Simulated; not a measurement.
## Does the structure type survive?

The calculation used an electronic-structure code, DFT PBE, scalar-relativistic, plane waves, PAW. Settings: cutoff 420 eV, Γ-centred meshes no coarser than 0.19 Å⁻¹ for metals and 0.3 Å⁻¹ for insulators (2π included), Gaussian smearing.

Each formula is placed on the named type at a guessed volume, then cell and atoms relax at zero pressure without lowering the symmetry. Keeping the type says nothing about stability against other structures or lower symmetry. Neighbours of unlike kind (in an element, all neighbours) are counted within 25 % of the shortest distance of their pair. The atoms listed around a site end at a clear gap in distance instead, so their number can differ.

No dispersion correction is applied, so the spacing between layers, chains or molecules is poorly fixed, and with it the volume and density.

Task: Does Ag keep the black phosphorus type (Cmce, No. 64)?

Result: No, it ends in Fmmm (No. 69) with a = 2.912 Å, b = 4.915 Å, c = 10.516 Å. Ag is coordinated by 9 Ag at 2.78–2.91 Å (next Ag at 3.49 Å).

Task: Ti on the simple hexagonal type (P6/mmm, No. 191): does the type hold?

Result: Yes: a = 2.731 Å, c = 2.737 Å. Around Ti lie 8 Ti at 2.73–2.74 Å.

Task: Ti on the alpha-boron type (R-3m, No. 166): does the type hold?

Result: No. It keeps the space group, but the neighbours change from Ti 6.5 Ti to Ti 7.5 Ti, with a = 5.409 Å, c = 29.012 Å. Ti on Wyckoff site h (6 atoms of the primitive cell) has 7 Ti at 2.70–2.77 Å; Ti on Wyckoff site h (6 atoms of the primitive cell) is coordinated by 8 Ti at 2.68–2.88 Å.

Task: Does ZrBr keep the FeB type (Pnma, No. 62), with Zr for Fe, Br for B?

Result: No, it ends in Pmmn (No. 59) with a = 3.761 Å, b = 4.432 Å, c = 7.396 Å. Around Zr lie 4 Br at 2.79–2.92 Å and 4 Zr at 2.91 Å; around Br lie 4 Zr at 2.79–2.92 Å.

Timing: 4 timed runs behind this (PBE cell relaxation) took 42 s to 8.1 min of wall time each, on one thread of Arm Neoverse V2 (where recorded). Some hosts were shared, and the program was a development build.
